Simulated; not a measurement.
Computed with an electronic-structure code (plane waves, PAW, 420 eV cutoff): PBE, scalar-relativistic, no spin polarisation, 10×10×10 k-mesh, Gaussian smearing of 0.05 eV; PAW files: the program's generated set soft_2.

A crystal of composition XTe, relaxed at this level of theory, gives this pattern between 10° and 80°.

Cu Kα1 powder pattern (kinematic, no thermal factors).
2θ (°) (relative intensity): 32.12 (100), 46.05 (18), 57.25 (38), 67.17 (12), 76.41 (16)

Question: Which lattice and cell does the pattern come from?

Answer: Cubic, space group Pm-3m (No. 221), a = 3.938 Å, b = 3.938 Å, c = 3.938 Å, α = 90.00°, β = 90.00°, γ = 90.00°. The line positions fix the lattice at most, not the space group, and lines under 1 % of the strongest aren't listed; this is the group of the computed cell.

A compound XTe has these computed properties.

* Band gap: zero (metallic)
* Density of states at the Fermi level: 1.4 states/(eV·atom)
* Bader charges: X 1.21; Te -1.21 e
* f electrons (orthogonalised atomic orbitals): X 0.19
* Formation energy from the elements (0 K, uncorrected): -1.46 eV/atom
* Bulk modulus (Birch–Murnaghan): 58 GPa
* Pressure derivative B0′: 4.4

Sites: X on 1a, Te on 1b.

Question: Which element is X?
A. Ba
B. Ce
C. Cs
D. La

Answer: D. X is La, so the compound is LaTe.

The start was a prototype's sites filled with these elements. The Crystallography Open Database lists the compound in space group Fm-3m (rock salt), so this is a trial structure.

No spin–orbit coupling, a notable omission for heavy elements. The cell is a metal with an odd number of electrons, and spin polarisation wasn't tried.

Time and hardware: 8 of the runs behind this (PBE single point; inputs of 2 atoms) took 1.6 to 9.5 s of wall time each (median 1.7 s), on 2 threads of Arm Neoverse V2. Launch command: `dft run input.yaml --threads 2 --pin off --max-ram 2662MiB --backend cpu --events-out ev --progress --plain --runs-dir out`. The hosts were shared, and the program was a development build.
